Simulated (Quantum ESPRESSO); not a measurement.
The system is NbW.

```
Nb W
1.0
     2.80065    0.00000    0.00000
    -1.40033    2.42543    0.00000
     0.00000    0.00000    3.99328
Nb W
1 1
Direct
  0.33333 0.66667 0.00000
  0.66667 0.33333 0.50000
```

The cell was built by a generator and needn't be a form met in nature.

| Property | Result |
| --- | --- |
| Program | Quantum ESPRESSO 7.5 |
| Task | single point |
| Functional | PBE |
| Potentials or basis | SSSP 1.3 efficiency PBE |
| Cutoff | 748 eV |
| Density cutoff | 5987 eV |
| k mesh | 11 × 11 × 7 |
| Occupations | fermi-dirac, width 0.05 eV |
| Spin | no spin polarisation |

On this cell: pressure 87.5 GPa; largest force under 0.003 eV/Å; band gap on the k mesh none (metal or under the smearing width).

The same run follows on a disturbed copy (atoms moved at random, drawn with an rms of 0.05 Å):

```
Nb W
1.0
     2.80065    0.00000    0.00000
    -1.40033    2.42543    0.00000
     0.00000    0.00000    3.99328
Nb W
1 1
Direct
  0.32643 0.66695 0.99536
  0.66642 0.34477 0.50058
```

Question: What changes?

Answer: The energy (extrapolated to zero smearing) moves by +2.4 meV/atom; pressure 87.6 GPa; largest force 0.500 eV/Å; band gap on the k mesh none (metal or under the smearing width).

Forces on the atoms (eV/Å):
```
Nb   0.002 -0.018  0.500
W   -0.002  0.018 -0.500
```

Stress tensor (GPa, compression positive):
```
84.89  0.18  0.00
 0.18 81.36 -0.04
 0.00 -0.04 96.61
```

Caveats: the pressure on the cell as given is tens of GPa (some runs); the cell as given lies far from equilibrium (some runs).

Of two timed runs behind this (PBE single point; inputs of 2 atoms), the shorter needed 40 s of wall time and the longer 2.8 min, on one thread of Arm Neoverse V1. Launch command of the longer: `OMP_NUM_THREADS=1 pw.x -in pw.in > pw.out`. The hosts were shared, so the times are rough.
